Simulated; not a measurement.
Method: PBE, spin-orbit coupling; PAW, plane waves to 420 eV, 9×9×5 Γ-centred mesh, fermi-dirac occupations (width 0.1 eV), atoms fixed.

Computed maps in the lattice plane spanned by b (left to right, 4.46 Å, 14 points from zero) and c (bottom to top, 7.28 Å, 22 points from zero), 90° apart, at height 0.333 along a. The fields are smooth PAW ones with compensation charges, not the true ones near nuclei.

Valence density. Digits on a logarithmic scale: 0 up to 0.03 e/Å³, each further digit a factor of 1.6, 9 from 1.3 e/Å³ up:
```
44444468877875
44444457888865
44444445677654
33443333444433
22332211222111
11221100000000
01111000000000
12222100111101
23333222333322
34444334555543
44544456787754
44444467999975
43334468999975
43223468999975
31112357999975
20001246788754
10000134566542
00000124555532
10000235677653
21001357888864
32222468877875
43333468845886
```

ELF less spin currents. Ten even steps from '0' (0.00) to '9' (0.88):
```
23552379501895
24663259999984
25774237999852
25764213677521
24553101222100
01111000000000
00000000000000
11221000111000
24553112566411
25764225888741
25764247999863
24653268877884
22432378623786
21211478623787
21001479877987
20000368999875
00000124555532
00000012333211
10000146888753
20000379999996
21111489501897
22332389100597
```

**Question.** The cell is SeBr. Which atoms lie within 0.2 Å of this plane, and where (fractions of b and c)?

**Answer.** Br at (0.67, 0.00), Se at (0.67, 0.39). The whole cell:
```
Br Se
1.0
     4.45811    0.00000    0.00000
    -2.22905    3.86084    0.00000
     0.00000    0.00000    7.27812
Br Se
2 2
Direct
  0.33333 0.66667 0.00000
  0.66667 0.33333 0.50000
  0.33333 0.66667 0.38500
  0.66667 0.33333 0.88500
```

The state carries no moments; the state need not be the lowest.

Origin: a known structure type with other elements, at an estimated volume, so it need not be a known compound.

Cost: the run behind this (4 atoms in its input) needed 76 s of wall time on 2 threads (processor not recorded). The program was a development build.
